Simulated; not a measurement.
Method: DFT PBE, scalar-relativistic, plane waves, PAW. Settings: cutoff 420 eV, Γ-centred meshes spaced at most about 0.3 Å⁻¹ (2π included), Gaussian smearing. No spin polarisation.

These are static total energies at zero pressure.

Compare these two cells of Sc2NF3, each relaxed at this level.

1. Space group P2_1 (No. 4), monoclinic, a = 5.405 Å, b = 5.424 Å, c = 6.259 Å, β = 115.4°. Around Sc on its first site lie 3 F at 2.04–2.13 Å, 2 N at 2.12–2.18 Å and 1 F at 2.28 Å; Sc on its second site has 3 F at 2.04–2.13 Å, 2 N at 2.12–2.18 Å and 1 F at 2.28 Å; N is surrounded by 4 Sc at 2.12–2.18 Å and 4 F at 2.73–2.77 Å; around F on its first site lie 2 Sc at 2.06 Å and 3 F at 2.51–2.64 Å; F on its second site is surrounded by 2 Sc at 2.04 Å and 4 F at 2.63–2.77 Å; 1 more site not described.

2. Space group Amm2 (No. 38), orthorhombic, a = 3.288 Å, b = 7.112 Å, c = 6.958 Å. Sc on its first site has 2 N at 2.02 Å and 4 F at 2.21–2.30 Å; around Sc on its second site lie 1 N at 1.91 Å and 5 F at 2.14–2.27 Å; around N lie 3 Sc at 1.91–2.02 Å; F on a site of symmetry mm2 has 3 Sc at 2.27–2.30 Å; F on a site of symmetry m is surrounded by 3 Sc at 2.14–2.21 Å.

Question: Which would you expect to be lower, and how large is the difference?

Answer: Cell 1 is lower, by 46 meV/atom. Cell 1 has space group P2_1 (No. 4), 13.8 Å³/atom and a gap of 3.03 eV on its mesh; cell 2 has space group Amm2 (No. 38), 13.6 Å³/atom and a gap of 3.17 eV. Counting F or N atoms around Sc (for each partner element, those within 1.25 times its shortest distance or 1.15 times the sum of covalent radii, where it is the nearest in units of that sum or under 1.3; a plus sign parts groups by distance over the sum of covalent radii; a slash parts the counts of unlike sites), cell 1 has Sc 6 and cell 2 has Sc 1+5/2+4. Both come from invented guesses.

Kohn–Sham gaps at this level usually fall short of measured ones. Cells relaxed within their symmetry can be saddle points.
